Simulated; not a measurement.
**MnO₂: relaxation**

The input file (plane waves):

```yaml
crystal:
  lattice:
    - [4.37498504, 0.0, 0.0]
    - [0.0, 4.37498504, 0.0]
    - [0.0, 0.0, 2.87590375]
  atoms:
    - { symbol: Mn, position: [0.0, 0.0, 0.0], spin: 4.5 }
    - { symbol: Mn, position: [0.5, 0.5, 0.5], spin: 4.5 }
    - { symbol: O, position: [0.304, 0.304, 0.0] }
    - { symbol: O, position: [0.696, 0.696, 0.0] }
    - { symbol: O, position: [0.804, 0.196, 0.5] }
    - { symbol: O, position: [0.196, 0.804, 0.5] }
  symmetry: { detect: false, time_reversal: true }
kpoints:
  mp_grid: { grid: [5, 5, 8], shift: [0, 0, 0] }
magnetization:
  spin_polarized: true
scf:
  occupations: { method: fermi_dirac, width: 0.0561 }
  lower_state_search: "off"
hamiltonian:
  pseudopotentials: { kind: paw }
  xc: pbe
basis:
  ecutwfc: 420
  fft_grid_basis: typed
relax:
  max_steps: 40
  cell: { p_target: 0.0 }
output:
  forces: true
  stress: true
  eigenvalues: true
  bader: true
  populations: true
  elf: true
  write_potential: true
  volumetric_format: npy
  dos:
    e_range: [-12, 8]
    de: 0.05
    projected: { site_lists: { Mn: [Mn], O: [O] } }
checkpoint:
  read: saved_state
```

Launch command:

```bash
dft run input.yaml --threads 2 --pin off --max-ram 4096MiB --backend cpu --events-out ev --progress --plain --runs-dir out
```

Origin of the cell: a known structure type with other elements, at an estimated volume, so it need not be a known compound.

The saved state is a converged single point of the same cell, with its larger moments on Mn1 down, Mn2 up.

The program first moved the atoms by about 0.01 Å at random, to leave a saddle point that the symmetry would hold.

Steps («new basis» is an SCF on plane waves selected anew at the same cell):

```json
{"step": "1", "ΔF (meV/atom)": "0.0", "max force component (eV/Å)": "0.388", "P (GPa)": "4.72", "volume (Å³)": "55.05", "SCF iterations": "9", "step was": "accepted"}
{"step": "2", "ΔF (meV/atom)": "-2.6", "max force component (eV/Å)": "0.228", "P (GPa)": "2.00", "volume (Å³)": "55.64", "SCF iterations": "9", "step was": "accepted"}
{"step": "3", "ΔF (meV/atom)": "-3.1", "max force component (eV/Å)": "0.011", "P (GPa)": "0.03", "volume (Å³)": "56.14", "SCF iterations": "8", "step was": "accepted"}
{"step": "4", "ΔF (meV/atom)": "-3.1", "max force component (eV/Å)": "0.002", "P (GPa)": "0.00", "volume (Å³)": "56.14", "SCF iterations": "8", "step was": "accepted"}
{"step": "5", "ΔF (meV/atom)": "-4.3", "max force component (eV/Å)": "0.001", "P (GPa)": "0.22", "volume (Å³)": "56.14", "SCF iterations": "9", "step was": "new basis"}
{"step": "6", "ΔF (meV/atom)": "-4.3", "max force component (eV/Å)": "0.000", "P (GPa)": "0.01", "volume (Å³)": "56.19", "SCF iterations": "6", "step was": "accepted"}
{"step": "7", "ΔF (meV/atom)": "-4.3", "max force component (eV/Å)": "0.000", "P (GPa)": "0.01", "volume (Å³)": "56.19", "SCF iterations": "8", "step was": "new basis"}
```

Step 1, with forces in eV/Å:

```xyz
6
Lattice="4.375 0.000 0.000 0.000 4.375 0.000 0.000 0.000 2.876" Properties=species:S:1:pos:R:3:forces:R:3 pbc="T T T" step=1
Mn    0.001   -0.010   -0.002   -0.062    0.388    0.059
Mn    2.189    2.196    1.442   -0.052   -0.230    0.011
O     1.326    1.338    0.004    0.119    0.066    0.003
O     3.046    3.052    0.007   -0.060   -0.069   -0.053
O     3.524    0.861    1.445   -0.051   -0.020   -0.072
O     0.857    3.527    1.436    0.106   -0.135    0.051
```

Step 2, with forces in eV/Å:

```xyz
6
Lattice="4.402 -0.001 0.000 -0.001 4.403 0.001 0.000 0.001 2.871" Properties=species:S:1:pos:R:3:forces:R:3 pbc="T T T" step=2
Mn    0.000   -0.004   -0.001   -0.027    0.228    0.051
Mn    2.202    2.208    1.439   -0.026   -0.110    0.010
O     1.336    1.345    0.004    0.090    0.068    0.005
O     3.066    3.072    0.006   -0.082   -0.095   -0.032
O     3.540    0.868    1.441    0.030   -0.058   -0.057
O     0.864    3.547    1.437    0.015   -0.034    0.023
```

Step 5, with forces in eV/Å:

```xyz
6
Lattice="4.423 0.000 0.000 0.000 4.421 0.000 0.000 0.000 2.871" Properties=species:S:1:pos:R:3:forces:R:3 pbc="T T T" step=5
Mn    0.001    0.005    0.003    0.000    0.000    0.000
Mn    2.212    2.215    1.439    0.000    0.000    0.000
O     1.347    1.350    0.003    0.001    0.000    0.000
O     3.078    3.080    0.003   -0.001    0.000    0.000
O     3.559    0.870    1.439    0.001    0.000   -0.001
O     0.866    3.561    1.438   -0.001   -0.001    0.001
```

Step 7, with forces in eV/Å:

```xyz
6
Lattice="4.425 0.000 0.000 0.000 4.425 0.000 0.000 0.000 2.870" Properties=species:S:1:pos:R:3:forces:R:3 pbc="T T T" step=7
Mn    0.001    0.005    0.003    0.000    0.000    0.000
Mn    2.213    2.217    1.438    0.000    0.000    0.000
O     1.348    1.351    0.003    0.000    0.000    0.000
O     3.079    3.083    0.003    0.000    0.000    0.000
O     3.560    0.871    1.438    0.000    0.000    0.000
O     0.867    3.563    1.438    0.000    0.000    0.000
```

```
Free energy lowered by                                  : 4.3 meV/atom
Volume change                                           : 2.08 %
Final pressure                                          : 0.01 GPa
Relaxation steps listed                                 : 7
Site moments at the end (small spheres, which read low) : Mn1 -2.2, Mn2 +2.2 μB
Total moment                                            : 0.00 μB
```

Caveats: a starting moment was lost; the displaced walk ended near the symmetry of the start; the program displaced the start to leave a saddle point.

Time: 4.9 min on 2 threads of Arm Neoverse V1 (shared host), peak memory 0.62 GiB, from a saved density.
